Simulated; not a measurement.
Input

```yaml
crystal:
  lattice:
    - [-1.5226320307, 1.5226320307, 1.5226320307]
    - [1.5226320307, -1.5226320307, 1.5226320307]
    - [1.5226320307, 1.5226320307, -1.5226320307]
  atoms:
    - { symbol: Si, position: [0.0, 0.0, 0.0] }
hamiltonian:
  xc: r2scan
  pseudopotentials:
    kind: paw_fr
    paw:
      Si: "pseudopotentials/Si.paw"
basis:
  ecutwfc: 500
  fft_grid_basis: typed
kpoints:
  mp_grid: { grid: [14, 14, 14], shift: [0, 0, 0] }
magnetization:
  noncollinear: true
  spin_orbit: true
scf:
  occupations: { method: fermi_dirac, width: 0.1 }
output:
  write_density: true
  write_potential: true
  elf: true
  volumetric_format: npy
```

Output

```
Engine: dft, x86_64-unknown-linux-gnu
Pseudopotentials: kind: paw_fr
Pseudopotential: Si, paw_fr, valence charge 4, recommended cutoff 500 eV (meta_gga) 
Functional definition: r2SCAN
  parameter k0 = 0.174
  parameter k1 = 0.065
  parameter a1 = 4.9479
  exchange = r2scan_x(k0 = k0, k1 = k1, a1 = a1)
  correlation = r2scan_c
non-collinear run that drives no moment, with spin-orbit: no starting moment large enough to seed its density (crystal.atoms[].spin), no starting occupations that ask for one, no magnetisation constraint and no magnetic field, so the semilocal B_xc is pinned to zero
Crystal: 1 atoms, lattice volume = 14.120 Å³
Basis set: ecut = 500 eV, 369 PW (Γ), exchange–correlation on 80×80×80 points (64 copies of the dense FFT grid, shifted against one another)
Bands: 12, of which v1, the nominal top of the filled ones, is band 4 counted from 1 (3 counted from 0)
Symmetry: 48 space group operations + 48 with time reversal
Magnetic group: BNS 229.141 (UNI 1643), of the structure as read, at distance tolerance 2.4e-5 Å
k-points: 104 of 2744
Projection manifold: j_resolved (fully-relativistic pseudo-atomic orbitals)
Non-local potential: Si, projectors of the file, l = 0: 2, l = 1: 4, l = 2: 4
PAW form: soft (Blöchl's): semilocal exchange-correlation on the pseudo side does not see the compensation charge
PAW frozen core: Si, regenerated for the run's functional (the file was generated under x = pbe(κ = 0.804, μ = 0.2195149727645171), c = pbe(β = 0.06672455060314922))
PAW one-centre angular grid: Si, 302 points (default); XC on 160 Gauss nodes
Initial density: superposition of atomic densities (chi_scale 0.1, normalization cell)
Initial wavefunctions: pseudopotential atomic-orbital guess
Functional: x = r2scan, c = r2scan; τ floored in thin density (d = 2e-4 eV/Å³)
iter 1 solved again at ethr=1.70e-3 eV; its pass at ethr=3.10e-3 eV (dr2=6.80e-2 eV) is discarded
SCF iter   1: F=—  HF=-638.133835 eV  |F-HF|=—  |Δ(HF+E_count)|=         —  Δρ=2.32e-2  dr2=6.81e-2  dr2_τ=1.03e-3  dr2_m=0.00e0 (ungated)  ethr=1.70e-3  |M|=0.00e0 ∫|m|=0.00e0 μB  |m|>n=0.0e0 m-floor=0.0e0 τ_xc=0.0e0  β_m=0.30  ⟨swp⟩=1.0  Hψ=6342  notcnv=0
SCF iter   2: F=—  HF=-638.149808 eV  |F-HF|=—  |Δ(HF+E_count)|=   1.60e-2  Δρ=1.65e-2  dr2=3.40e-2  dr2_τ=1.45e-5  dr2_m=0.00e0 (ungated)  ethr=1.70e-3  |M|=0.00e0 ∫|m|=0.00e0 μB  |m|>n=0.0e0 m-floor=0.0e0 τ_xc=0.0e0  β_m=0.65  ⟨swp⟩=2.0  Hψ=886  notcnv=0
SCF iter   3: F=—  HF=-638.154441 eV  |F-HF|=—  |Δ(HF+E_count)|=   4.63e-3  Δρ=7.32e-4  dr2=7.30e-5  dr2_τ=9.93e-7  dr2_m=0.00e0 (ungated)  ethr=8.49e-4  |M|=0.00e0 ∫|m|=0.00e0 μB  |m|>n=0.0e0 m-floor=0.0e0 τ_xc=0.0e0  β_m=0.71  ⟨swp⟩=2.0  Hψ=1020  notcnv=0
SCF iter   4: F=—  HF=-638.154471 eV  |F-HF|=—  |Δ(HF+E_count)|=   3.03e-5  Δρ=1.67e-4  dr2=1.41e-6  dr2_τ=3.08e-9  dr2_m=0.00e0 (ungated)  ethr=1.82e-6  |M|=0.00e0 ∫|m|=0.00e0 μB  |m|>n=0.0e0 m-floor=0.0e0 τ_xc=0.0e0  β_m=0.81  ⟨swp⟩=2.0  Hψ=831  notcnv=0
SCF iter   5: F=-638.154474 eV  HF=-638.154474 eV  |F-HF|=3.94e-8  |Δ(HF+E_count)|=   3.22e-6  Δρ=1.86e-5  dr2=1.70e-8  dr2_τ=1.28e-10  dr2_m=0.00e0 (ungated)  ethr=2.50e-9  |M|=0.00e0 ∫|m|=0.00e0 μB  |m|>n=0.0e0 m-floor=0.0e0 τ_xc=0.0e0  ⟨swp⟩=4.7  Hψ=2967  notcnv=0
SCF 1 converged in 5 iterations: F = -638.154474 eV  dr2 = 1.70e-8
SCF converged after 5 iterations
Magnetization: |M| = 0.0000 μB,  M = (+0.0000, +0.0000, +0.0000) μB
Absolute magnetization: 0.0000 μB (∫|m|)
  site 0: m = (+0.0000, +0.0000, +0.0000) μB, |m| = 0.0000 μB  (R = 1.09 Å)
Free energy (F): -638.154474 eV
Harris-Foulkes:  -638.154474 eV  (|F-HF|=3.94e-8)
Internal energy: -638.143773 eV  (E = F + TS)
E sigma→0 (E₀):  -638.149124 eV
Entropy (-TS):   -0.010702 eV (-10.702 meV/atom)
Fermi energy:    11.037304 eV
--- Per-component energies (eV) ---
  E_band       = 19.813796
  E_kinetic    = 41.460971
  E_local      = 4.533064  (includes V_loc(G=0)·N_el)
  E_nonlocal   = 24.285520
  E_hartree    = 0.312569
  E_xc         = -52.273878
  E_vxc        = -51.485594  (∫ρ·V_xc dr)
  E_paw        = -518.719721  (= ΣΔE_a)
  E_vpaw       = -1.926133  (= ΣTr[D̂ρ^β])
  E_aug_tail   = 0.000005  (compensation charges beyond the density's cutoff)
  E_vtau       = 2.320961  (kinetic-family band-sum trace: ∫τ·v_τ [+ j·A + Jᵃ·Aᵃ] dr)
  E_ewald      = -137.666016
  E_core_change = -0.076287  (= ΣΔE_core)
  E_smearing   = -0.010702  (= −TS)
  E_closure    = -0.000000  (closes the sum)
  Σ components = -638.154474   (vs F -638.154474, Δ=0.00e0)
--- Band table (eV; the first three rows and the last of 104) ---
  k-point 0: bands = ["-4.4973", "-4.4973", "23.6919", "23.6919", "23.7909", "23.7909", "23.7909", "23.7909", "24.4108", "24.4108", "24.4108", "24.4108"]
  k-point 1: bands = ["-4.3269", "-4.3269", "21.5817", "21.5817", "22.2063", "22.2063", "23.4859", "23.4859", "23.8500", "23.8500", "25.5135", "25.5135"]
  k-point 2: bands = ["-3.8166", "-3.8166", "18.4265", "18.4265", "20.6512", "20.6512", "22.6691", "22.6691", "22.7742", "22.7742", "25.0612", "25.0612"]
  k-point 103: bands = ["10.3973", "10.3973", "10.4451", "10.4451", "10.4451", "10.4451", "12.9780", "12.9780", "13.2319", "13.2319", "13.2319", "13.2319"]
```

Launched by

```sh
dft run input.yaml --threads 1 --pin off --max-ram 3584MiB --backend cpu --events-out ev --progress --plain --runs-dir out
```

On 1 thread of Intel(R) Xeon(R) Platinum 8259CL CPU @ 2.50GHz (Skylake/Cascade Lake) (shared host) this took about 11 s of wall time and 11 s of CPU time.
